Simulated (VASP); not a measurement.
# Settings for C₃H₈: nudged elastic band

C₃H₈, molecule in box, 11 atoms in the cell. RPBE, nudged elastic band; PAW potentials C, H (PBE set). VASP 6.6.1.

Wanted: barrier within 0.02 eV.

Path: methyl rotation in C3H8; Moving images: 3.

The series start from Cutoff ENCUT (eV): 400; SCF threshold EDIFF (eV): 1e-5; PREC: Normal; LREAL: no. Each series keeps the choices made before it, and each single choice may use up half of a tolerance. Times cover all steps of a run.

## Cutoff ENCUT (eV)

| Cutoff ENCUT (eV) | Barrier (eV) |
|---|---|
| 350 | 0.125 |
| 400 | 0.124 |
| 450 | 0.123 |
| 500 | 0.123 |
| 550 | 0.123 |
| 600 (reference) | 0.123 |

## SCF threshold EDIFF (eV)

| SCF threshold EDIFF (eV) | Barrier (eV) | Time (s) |
|---|---|---|
| 0.001 | 0.125 | 298 |
| 0.0001 | 0.125 | 330 |
| 1e-5 | 0.125 | 393 |
| 1e-6 (reference) | 0.125 | 526 |

## PREC

| PREC | Barrier (eV) | Time (s) |
|---|---|---|
| Normal | 0.125 | 298 |
| Accurate | 0.125 | 537 |

## LREAL

| LREAL | Barrier (eV) | Time (s) |
|---|---|---|
| no | 0.125 | 298 |
| Auto | 0.125 | 310 |

## Question

The rows run from the loosest to the tightest (no order: PREC, LREAL). For each series: choose the loosest value from which every tighter one stays within half of the tolerance; where there is no order, keep the first row unless others stay within half of the tolerance and take at least 30 % less time, and then take the fastest.

## Answer

- Cutoff ENCUT (eV): 350
- SCF threshold EDIFF (eV): 0.001
- PREC: Normal
- LREAL: no

## All choices together

| Input | Barrier (eV) | Time (s) |
|---|---|---|
| chosen settings | 0.125 | 298 |
| reference settings throughout | 0.123 | 983 |

The tolerance is met.

## The input

INCAR.step1:
```
  ALGO = Normal
  EDIFF = 0.001
  EDIFFG = -0.02
  ENCUT = 350
  GGA = RP
  IBRION = 2
  ISIF = 2
  ISMEAR = 0
  ISYM = 0
  LASPH = T
  LCHARG = F
  LREAL = F
  LWAVE = F
  NELM = 100
  NSW = 100
  POTIM = 0.5
  PREC = Normal
  SIGMA = 0.01
```

INCAR.step3, as INCAR.step1 but for:
```
- EDIFFG = -0.02
- IBRION = 2
- ISIF = 2
- NSW = 100
- POTIM = 0.5
+ EDIFFG = -0.05
+ IBRION = 1
+ IMAGES = 3
+ NSW = 200
+ POTIM = 0.3
+ SPRING = -5
```

KPOINTS:
```
k-points
0
Gamma
  1 1 1
```

00/POSCAR:
```
H8C3
1.0
    8.0000000000      0.0000000000      0.0000000000
    0.0000000000     11.5000000000      0.0000000000
    0.0000000000      0.0000000000     10.0000000000
C H
3 8
Direct
    0.5001234659      0.5000391774      0.5633967523
    0.5001233283      0.6111180903      0.4781639229
    0.5001233178      0.3889600460      0.4781642344
    0.3897387284      0.5000393624      0.6300341769
    0.6105069434      0.5000393515      0.6300352300
    0.5001219936      0.6903763805      0.5403712823
    0.5001220069      0.3097013362      0.5403710921
    0.6113057669      0.6145938589      0.4127587804
    0.3889401786      0.6145936302      0.4127592190
    0.3889403976      0.3854844372      0.4127592295
    0.6113055076      0.3854842223      0.4127587805
```

01/POSCAR:
```
H8C3
1.0
    8.0000000000      0.0000000000      0.0000000000
    0.0000000000     11.5000000000      0.0000000000
    0.0000000000      0.0000000000     10.0000000000
C H
3 8
Direct
    0.5001881162      0.4986370161      0.5641736656
    0.5002905523      0.6082557408      0.4801016441
    0.5001536435      0.3890942785      0.4780597825
    0.3898835732      0.4996515773      0.6298444615
    0.6105510352      0.4996050000      0.6297789097
    0.5627338697      0.6837210893      0.5261157841
    0.5001631941      0.3104707449      0.5403902378
    0.5626001393      0.5989853273      0.3822037494
    0.3744114161      0.6405128401      0.4544360313
    0.3893094098      0.3858957462      0.4131992961
    0.6110666857      0.3856005323      0.4132691383
```

02/POSCAR:
```
H8C3
1.0
    8.0000000000      0.0000000000      0.0000000000
    0.0000000000     11.5000000000      0.0000000000
    0.0000000000      0.0000000000     10.0000000000
C H
3 8
Direct
    0.5002395043      0.5000130271      0.5628399696
    0.5002395043      0.6101745053      0.4780497696
    0.5002395043      0.3898515488      0.4780497696
    0.3906272543      0.5000130271      0.6285396696
    0.6098517543      0.5000130271      0.6285396696
    0.6103669836      0.6637720628      0.4980035088
    0.5002395043      0.3116521575      0.5402749696
    0.4997604957      0.5888572733      0.3714155636
    0.3893081207      0.6628805142      0.4986040712
    0.3897871293      0.3866013749      0.4136278696
    0.6106918793      0.3866013749      0.4136278696
```

03/POSCAR:
```
H8C3
1.0
    8.0000000000      0.0000000000      0.0000000000
    0.0000000000     11.5000000000      0.0000000000
    0.0000000000      0.0000000000     10.0000000000
C H
3 8
Direct
    0.5002565662      0.4985869972      0.5640699992
    0.5000733909      0.6083036802      0.4800855298
    0.5002891414      0.3890161498      0.4779119750
    0.3898802652      0.4994862288      0.6297312765
    0.6106254639      0.4995948459      0.6297304953
    0.6254170015      0.6413598534      0.4541776304
    0.5002721865      0.3104330834      0.5403297740
    0.4370499497      0.5991681949      0.3824400319
    0.4369932093      0.6832292028      0.5268315322
    0.3893114450      0.3854882741      0.4131779908
    0.6111830153      0.3857633823      0.4130864653
```

04/POSCAR:
```
H8C3
1.0
    8.0000000000      0.0000000000      0.0000000000
    0.0000000000     11.5000000000      0.0000000000
    0.0000000000      0.0000000000     10.0000000000
C H
3 8
Direct
    0.5002733478      0.4999398509      0.5631926299
    0.4999341877      0.6113373803      0.4783141015
    0.5002803643      0.3888053849      0.4778692019
    0.3898652242      0.4998086855      0.6299436112
    0.6107869454      0.4999184113      0.6298151877
    0.6111186799      0.6152530332      0.4128847536
    0.5002684923      0.3096254784      0.5402499071
    0.3884962296      0.6149436080      0.4131441129
    0.4997978303      0.6903241344      0.5410462566
    0.3889679482      0.3852570777      0.4125782683
    0.6115623852      0.3852168481      0.4125346696
```

POSCAR.step1:
```
H8C3
1.0
    8.0000000000      0.0000000000      0.0000000000
    0.0000000000     11.5000000000      0.0000000000
    0.0000000000      0.0000000000     10.0000000000
C H
3 8
Direct
    0.5001228759      0.5000390812      0.5628847364
    0.5001228759      0.6102005594      0.4780945364
    0.5001228759      0.3898776029      0.4780945364
    0.3905106259      0.5000390812      0.6285844364
    0.6097351259      0.5000390812      0.6285844364
    0.5001228759      0.6883999507      0.5403197364
    0.5001228759      0.3116782116      0.5403197364
    0.6105752509      0.6134507333      0.4136726364
    0.3896705009      0.6134507333      0.4136726364
    0.3896705009      0.3866274290      0.4136726364
    0.6105752509      0.3866274290      0.4136726364
```

POSCAR.step2:
```
H8C3
1.0
    8.0000000000      0.0000000000      0.0000000000
    0.0000000000     11.5000000000      0.0000000000
    0.0000000000      0.0000000000     10.0000000000
C H
3 8
Direct
    0.5002395043      0.4999609188      0.5627504360
    0.5002395043      0.6101223971      0.4779602360
    0.5002395043      0.3897994406      0.4779602360
    0.3906272543      0.4999609188      0.6284501360
    0.6098517543      0.4999609188      0.6284501360
    0.6103669836      0.6145162870      0.4133710535
    0.5002395043      0.3116000493      0.5401854360
    0.3893081207      0.6136935942      0.4140899257
    0.4997604957      0.6877168350      0.5412784333
    0.3897871293      0.3865492667      0.4135383360
    0.6106918793      0.3865492667      0.4135383360
```

Commands (each step's output is kept before the next begins):
```
cat potpaw_PBE.64/C/POTCAR potpaw_PBE.64/H/POTCAR > POTCAR
cp INCAR.step1 INCAR
cp POSCAR.step1 POSCAR
mpirun -np 2 vasp_gam > vasp.out
cp POSCAR.step2 POSCAR
mpirun -np 2 vasp_gam > vasp.out
# 00 and 04 hold the relaxed ends, the second shifted as a whole so that the mean position stays; the images between are interpolated (pair-distance (IDPP), through a guessed midpoint)
cp INCAR.step3 INCAR
mpirun -np 3 vasp_gam > vasp.out
```

The chosen input took VASP 6.6.1 298 s on 3 cores (AMD EPYC 7571), a shared host.
